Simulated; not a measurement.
Method: DFT PBE, scalar-relativistic, plane waves, PAW. Settings: cutoff 420 eV, Γ-centred meshes spaced at most about 0.3 Å⁻¹, and about 0.25 Å⁻¹ or finer for metals (2π included), Gaussian smearing. No spin polarisation.

Temperature and zero-point effects are left out.

**Question.** Order these relaxed structures of SnC2 by energy, lowest first, with the energy over the lowest of them.
1.

```xyz
6
Lattice="4.3327 0.0000 0.0000 0.0000 5.4297 0.0000 0.0000 0.0000 3.4478" Properties=species:S:1:pos:R:3 pbc="T T T"
Sn    2.1663    2.7148    1.7239
Sn    0.0000    0.0000    0.0000
C     1.6445    5.0227    1.7239
C     3.8108    3.1218    0.0000
C     2.6882    0.4070    1.7239
C     0.5219    2.3078    0.0000
```

2.

```xyz
9
Lattice="4.2925 0.0000 0.0000 -2.1462 3.7174 0.0000 0.0000 0.0000 11.4292" Properties=species:S:1:pos:R:3 pbc="T T T"
Sn    0.0000    0.0000    5.7146
Sn    0.0000    2.4783    4.1256
Sn    2.1462    1.2391    7.3036
C     2.8616    0.0000    0.0000
C    -0.7154    1.2392    0.0000
C     0.7154    1.2392    0.0000
C     1.4308    2.4782    0.0000
C     1.4309    0.0000    0.0000
C    -1.4308    2.4782    0.0000
```

**Answer.** 2 (0 meV/atom), 1 (899 meV/atom). Forms: cell 2 P-3m1; cell 1 marcasite type, Pnnm. Counting C atoms around Sn (those within 1.25 times the shortest such distance or 1.15 times the sum of covalent radii, 1.27 where that leaves under three; a plus sign parts nearer from farther groups; the shortest distance is added where it exceeds 1.18 times the sum of covalent radii; a slash parts the counts of unlike sites): cell 2 has Sn 6+6 from 4.4 Å/48 from 5.9 Å; cell 1 has Sn 6. Cell 2 holds C–C nets (shortest 1.43 Å); cell 1 holds C–C pairs (shortest 1.32 Å). Both come from invented guesses. The lowest form computed isn't among them: it has space group P1 (No. 1), 20.5 Å³/atom and lies 57 meV/atom below the best shown. Even the lowest of the cells shown lies +0.13 eV/atom against the elements.

Weakly bound directions are ill-defined at this level, which has no dispersion term (P-3m1), and this can change margins and order among such cells. Cells relaxed within their symmetry can be saddle points. Some types were kept out of the candidates beforehand, so the set may lack a known form.
